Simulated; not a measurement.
Suppose RbBr takes space group P-6m2 (No. 187), with Rb on 1b; Br on 1e. The guess for RbBr was made by a generator: species swapped into a database cell of LuTe, with Rb on the Lu sites and Br on the Te sites.

Computed with DFT PBE, scalar-relativistic, plane waves, PAW. Cutoff 420 eV, Γ-centred mesh, Gaussian smearing, no spin polarisation.

The zero of energy is the elements' standard structures at the same level; no fitted shifts are applied. The references include crystalline Br.

Question: Which cell and coordinates does it relax to?

Answer:

Space group P-6m2 (No. 187). a = 4.778 Å, b = 4.778 Å, c = 4.362 Å, α = 90.00°, β = 90.00°, γ = 120.00°
| atom | site | symmetry | x | y | z |
| --- | --- | --- | --- | --- | --- |
| Rb | 1b | -6m2 | 0.0000 | 0.0000 | 0.5000 |
| Br | 1e | -6m2 | 0.6667 | 0.3333 | 0.0000 |

It has the tungsten carbide type. Around Rb lie 6 Br at 3.52 Å; Br is surrounded by 6 Rb at 3.52 Å. Another local minimum with the same sites may exist.

Question: And its energy and gap?

Answer: The formation energy is −1.726 eV/atom and the gap on the 6×6×6 mesh of the 2-atom cell is 3.95 eV.

The last run used Gaussian smearing of 0.02 eV. Kohn–Sham gaps at this level usually fall short of measured ones. The reference form of Br is held partly by dispersion forces, which this level lacks. A later test with randomly moved atoms came back to the same energy, though modes that don't fit the test's cell weren't probed. Another cell of the same search, in Fm-3m, lies 44 meV/atom lower, so this cell isn't the stable form at this level.

Time and hardware: 3 of the runs behind this (PBE cell relaxation; inputs of 2 to 8 atoms) took 7.9 s to 14 min of wall time each, on one thread of Arm Neoverse N1. Launch command: `dft run input.yaml --threads 1 --pin off --max-ram 2560MiB --backend cpu --events-out ev --progress --plain --runs-dir out`. The hosts were shared with other jobs. The program was a development build.
